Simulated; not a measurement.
# Hf₃ZrSe₈: computed properties

Level of theory: DFT PBE, scalar-relativistic, plane waves, PAW.

Plane waves to 420 eV, a k mesh through Γ of 6×6×6 on the computed 12-atom cell and Gaussian smearing (0.02 eV); no spin polarisation.

The structure is relaxed at this level of theory with its symmetry kept, and needn't be the ground state of this composition.

Space group P-3m1 (No. 164), trigonal, a = 7.559 Å, c = 7.000 Å. Around Zr lie 6 Se at 2.70 Å and 6 Hf at 3.78 Å; around Hf lie 6 Se at 2.69 Å, 4 Hf at 3.78 Å and 2 Zr at 3.78 Å; Se on a site of symmetry m is surrounded by 2 Hf at 2.69 Å and 1 Zr at 2.70 Å; Se on a site of symmetry 3m is surrounded by 3 Hf at 2.69 Å.

| Item | Value |
| --- | --- |
| Volume per atom | 28.86 Å³ |
| Formation energy from the elements' standard states (uncorrected) | -1.346 eV/atom |
| Kohn–Sham band gap | 0.49 eV, indirect from Γ to A |
| Orbital (Löwdin) character of the top 1 eV of the valence band | Se 4p 89 % |
| Orbital (Löwdin) character of the lowest 1 eV of the conduction band | Hf 5d 49 %, Zr 4d 28 %, Se 4p 17 % |
| Electron masses at the edge by direction of the standard setting (m_e; one valley, along these axes only; no spin-orbit coupling) | x: 0.57, 0.23; y: 0.59, 0.23; z: 2.2, 2.2 |
| Hole masses at the edge by direction of the standard setting (m_e; one valley, along these axes only; no spin-orbit coupling) | x: 0.32, 0.12; y: 0.32, 0.12; z: 8.4, 8.4 |

Spin-orbit coupling is left out, which matters for the bands of heavy elements. The cell holds layers, chains or molecules and no dispersion correction was added, so their binding is poorly described.

The cell was found from a structure generator's guess, not taken from experiment. Kohn–Sham gaps at this level usually fall short of measured ones. Löwdin shares on free-atom orbitals overweight diffuse shells in the empty bands.

Wall-clock times with 12 atoms in the input, where recorded: PBE cell relaxation, 78 s; PBE single point, 2.8 min. They ran on 4 threads of Arm Neoverse V1. Launch command: `dft run input.yaml --threads 4 --pin off --max-ram 8192MiB --backend cpu --events-out ev --progress --plain --runs-dir out`. This isn't a like-for-like benchmark. The hosts were shared, so the times are rough. The program was a development build.
